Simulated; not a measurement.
LuP as a honeycomb monolayer at its r2SCAN geometry, run at 2 levels of theory. The calculation is spin-unpolarised, and the structure need not be a phase that has been made.

The PBE0 input:
```yaml
crystal:
  lattice:
    - [4.4582719794, 0.0, 0.0]
    - [-2.2291359897, 3.8609767911, 0.0]
    - [0.0, 0.0, 24.6]
  atoms:
    - { symbol: Lu, position: [0.3333333333, 0.6666666667, 0.3332898552] }
    - { symbol: P, position: [0.6666666667, 0.3333333333, 0.3333768115] }
  periodic: [true, true, false]
kpoints:
  mp_grid: { grid: [6, 6, 1] }
  band_path:
    path:
      - [0.0, 0.0, 0.0]
      - [0.5, 0.0, 0.0]
      - [0.3333333333, 0.3333333333, 0.0]
      - [0.0, 0.5, 0.0]
    npoints: 1
hamiltonian:
  xc: pbe0
scf:
  occupations: { method: fixed }
  n_extra_bands: 4
output:
  forces: true
  stress: true
  eigenvalues: true
```

Main results, then, where recorded, the levels near the gap in eV from the Fermi energy (columns number the bands from 0), one row a point of the path (Γ, M, K, M):
```
Crystal: 2 atoms, lattice volume = 423.447 Å³
Symmetry: 6 space group operations
Space group: P3m1 (ITA 156)
```
```
Basis set: ecut = 420 eV, 8321 PW (Γ)
k-points: 7 of 36 (time reversal used)
SCF 1 stopped early in 4 iterations: F = -15488.758522 eV  dr2 = 4.53e-5
Exchange kernel: α = 0.2500, full range, Wigner–Seitz truncation, v(0) = 21178.1206 eV·Å³, q-mesh 6×6×1
SCF 2 stopped early in 7 iterations: F = -15487.163542 eV  dr2 = 4.19e-6
hybrid outer 1: dexx = +2.146e-2 eV, tail = 5.61e-4 eV
SCF 3 converged in 8 iterations: F = -15487.162906 eV  dr2 = 3.09e-10
hybrid outer 2: dexx = +3.297e-6 eV, tail = 2.13e-7 eV, Δε = 4.00e-3 eV, ΔF = 7.44e-4 eV/Å
SCF 4 converged in 3 iterations: F = -15487.162907 eV  dr2 = 5.32e-10
hybrid outer 3: dexx = +2.752e-9 eV, tail = 1.18e-9 eV, Δε = 9.29e-5 eV, ΔF = 1.74e-4 eV/Å
Free energy (F): -15487.162907 eV
Fermi energy:    -5.574556 eV
--- Forces (eV/Å), atoms counted from 1 ---
  atom   1  Lu      0.00000      0.00000      0.00114
  atom   2  P       0.00000      0.00000    -0.00119
--- 2D stress c σ (N/m, compression-positive) ---
        0.317435       0.000000       0.000000
        0.000000       0.317435       0.000000
        0.000000       0.000000       0.000000
  P = ½ c Tr σ = 0.3174 N/m
```
```tsv
band_11	band_12	band_13	band_14	band_15	band_16	band_17
-6.878	-1.177	-1.177	-0.320	3.362	5.466	5.660
-6.934	-2.173	-0.332	0.000	4.143	4.800	5.106
-6.944	-1.798	-0.604	-0.272	3.895	4.087	4.770
-6.934	-2.173	-0.332	0.000	4.143	4.800	5.106
```

With PBE0 the valence top lies at M and the conduction bottom at Γ, 3.36 eV higher; the smallest vertical gap, at Γ, is 3.68 eV.

r2SCAN0. Against the first input these blocks differ (the band path and keys that only write files left aside):
```yaml
hamiltonian:
  xc: r2scan0
```

```
Basis set: ecut = 500 eV, 10739 PW (Γ)
k-points: 7 of 36 (time reversal used)
SCF 1 stopped early in 4 iterations: F = -15503.775392 eV  dr2 = 1.50e-4
Exchange kernel: α = 0.2500, full range, Wigner–Seitz truncation, v(0) = 21178.1206 eV·Å³, q-mesh 6×6×1
SCF 2 stopped early in 7 iterations: F = -15499.009735 eV  dr2 = 2.47e-6
hybrid outer 1: dexx = +1.354e-2 eV, tail = 1.78e-4 eV
SCF 3 converged in 8 iterations: F = -15499.009256 eV  dr2 = 1.37e-10
hybrid outer 2: dexx = +1.932e-6 eV, tail = 2.02e-7 eV, Δε = 3.56e-3 eV, ΔF = 1.05e-3 eV/Å
SCF 4 converged in 2 iterations: F = -15499.009256 eV  dr2 = 6.56e-10
hybrid outer 3: dexx = +1.702e-9 eV, tail = 1.68e-9 eV, Δε = 7.45e-5 eV, ΔF = 2.73e-4 eV/Å
Free energy (F): -15499.009256 eV
Fermi energy:    -5.724815 eV
--- Forces (eV/Å), atoms counted from 1 ---
  atom   1  Lu      0.00000      0.00000      0.00139
  atom   2  P       0.00000      0.00000    -0.00139
--- 2D stress c σ (N/m, compression-positive) ---
        0.167805       0.000000       0.000000
        0.000000       0.167805       0.000000
        0.000000       0.000000       0.000000
  P = ½ c Tr σ = 0.1678 N/m
```
```tsv
band_11	band_12	band_13	band_14	band_15	band_16	band_17
-6.876	-1.183	-1.183	-0.329	3.597	5.756	5.944
-6.934	-2.158	-0.314	0.000	4.409	5.043	5.358
-6.943	-1.761	-0.611	-0.253	4.098	4.302	5.048
-6.934	-2.158	-0.314	0.000	4.409	5.043	5.358
```

With r2SCAN0 the valence top lies at M and the conduction bottom at Γ, 3.60 eV higher; the smallest vertical gap, at Γ, is 3.93 eV. The mean stress, +0.2 N/m, is small, and the program warns that its thresholds are loose for a hybrid's stress.

Totals of different functionals can't be compared.

Spin-orbit coupling is left out.

The meshes of the hybrids are coarse, so their gaps aren't converged to the digits shown.

Wall-clock times with 2 atoms in the input: PBE relaxation, 4.5 s on one NVIDIA H100 GPU, with 2 threads; r2SCAN relaxation, 5.2 s on one NVIDIA H100 GPU, with 2 threads; PBE band structure, 5.5 s on 2 threads; PBE0 single point, 25 s on one NVIDIA H100 GPU, with 2 threads; r2SCAN0 single point, 29 s on one NVIDIA H100 GPU, with 2 threads. They ran on 2 threads of AMD EPYC 7R13 (Zen 3), plus one NVIDIA H100 GPU for 4 of the runs. Each time covers all that its run computed. The hosts were shared with other jobs. The program was a development build.
